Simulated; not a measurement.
Free-standing sheet of W$_{2}$S$_{2}$N (a trial structure of the M2XT2 fcc type):

```
W N S
1.0
     2.99669    0.00000    0.00000
    -1.49834    2.59521    0.00000
     0.00000    0.00000   36.02581
W N S
2 1 2
Direct
  0.33333 0.66667 0.51097
  0.66667 0.33333 0.43279
  0.00000 0.00000 0.47188
  0.66667 0.33333 0.55688
  0.33333 0.66667 0.38689
```

All numbers below come from DFT PBE+D3(BJ), scalar-relativistic, plane waves, PAW. Cutoff 420 eV; k points 15×15×1 on the computed 5-atom cell (Γ-centred); Gaussian smearing, width 0.10 eV; no spin polarisation. The sheet is isolated along c (Coulomb cut-off).

Without a field its gap is none (metal or semimetal).

Problem. An external electric field is applied along +c with the atoms held. How do the gap, the energy and the largest force respond?

Solution.
```
field (V/Å) gap  ΔE (meV/cell) largest force (eV/Å)
      -0.20  none (metal or semimetal)           -7.1                 0.006
      +0.10  none (metal or semimetal)           -1.8                 0.003
      +0.20  none (metal or semimetal)           -7.1                 0.005
      +0.35  none (metal or semimetal)          -21.7                 0.009
```

Spin-orbit coupling is left out, which matters for the bands of heavy elements. Spin polarisation was left out, and a magnetic state may lie lower.

Wall-clock times with 5 atoms in the input: PBE+D3(BJ) single point (4 runs), 40 to 42 s each; PBE+D3(BJ) cell relaxation, 73 s. They ran on one thread (processor not recorded). This isn't a like-for-like benchmark. The program was a development build.
